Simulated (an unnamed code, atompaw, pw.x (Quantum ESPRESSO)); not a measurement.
# From atom to crystal: PAW (atompaw) potential for Li (Z = 3)

- Element: Li (Z = 3)
- Generator: atompaw 4.2.0.5
- Type: PAW
- Functional: PBE
- Relativity: scalar-relativistic
- Frozen core: [He]
- Valence charge: 1
- Reference configuration: 2s1 2p0
- Partial waves: 2s (bound): rc 2.60 bohr; 2s channel at 2.75 Ry: rc 2.60 bohr; 2p (bound, empty): rc 3.00 bohr; 2p channel at 0.7 Ry: rc 3.00 bohr; 3d channel at 0.45 Ry: rc 3.00 bohr; 3d channel at 0.85 Ry: rc 3.00 bohr
- Local potential: ultrasoft scheme with l = 3 at 0 Ry, radius 3.00 bohr
- Core correction: smooth core density matched at 2.45 bohr
- Augmentation charge: sinc compensation charge, radius 2.20 bohr; PAW radius 3.00 bohr; waves and projectors: custom polynom gramschmidtortho

Atomic tests: cutoffs needed: 6 Ry and 6 Ry (the cutoffs (Ry, on a coarse ladder) from which the occupation-weighted sum of valence levels, in a spherical-Bessel basis at the reference potential, stays within 10 and 1 mRy of its value at 400 Ry); ghost test: no extra level below or beside the all-electron valence levels (s, p, d, f tested) (spherical-Bessel basis up to 400 Ry, 20 bohr box); lowest eigenvalue of the overlap operator: 0.42 (s channel).

Crystal test: fcc Li in pw.x 7.5, no spin, 13³ k-points, Fermi–Dirac smearing 0.01 Ry, cutoffs 40/400 Ry. The reference is all-electron LAPW (unnamed code) with the same functional, mesh and smearing; V0 and B0 come from Birch–Murnaghan fits to the pressures at five volumes. Errors are pseudo minus all-electron; Δ is the rms difference of the E(V) curves that follow from these fits, minima aligned, over ±6 % about the mean V0. Mesh and smearing are coarse, so the numbers serve the comparison and aren't converged zero-temperature values; the lattice is a test structure that the element need not adopt.

All-electron: a0 = 4.329 Å (V0 = 20.28 Å³/atom), B0 = 13.7 GPa.

Task: How far does the potential miss the all-electron equation of state?

Result: mean pressure error (GPa): +0.02; a0 (Å): 4.331; a0 error (%): +0.04; B0 error (%): +0.6; Δ (meV/atom): 0.1.

| V (Å³/atom) | P all-electron (GPa) | P pseudo (GPa) |
| --- | --- | --- |
| 19.331 | 0.71 | 0.74 |
| 19.839 | 0.31 | 0.33 |
| 20.348 | -0.05 | -0.03 |
| 20.857 | -0.37 | -0.35 |
| 21.365 | -0.66 | -0.64 |

Task: At the middle volume, how do free energy and pressure move when the wave cutoff is lowered (ecutrho held at 400 Ry)?

Result:

| cutoff (Ry) | shift of F (meV/atom) | shift of P (GPa) |
| --- | --- | --- |
| 18 | +0.0 | +0.00 |
| 24 | +0.0 | +0.00 |
| 32 | +0.0 | +0.00 |

The run at the middle volume (84 k-points, 12 iterations) took about 11 s on one core of a shared host (AMD EPYC 7R43 64-Core Processor, 256 threads, 1004 GiB, load 48).
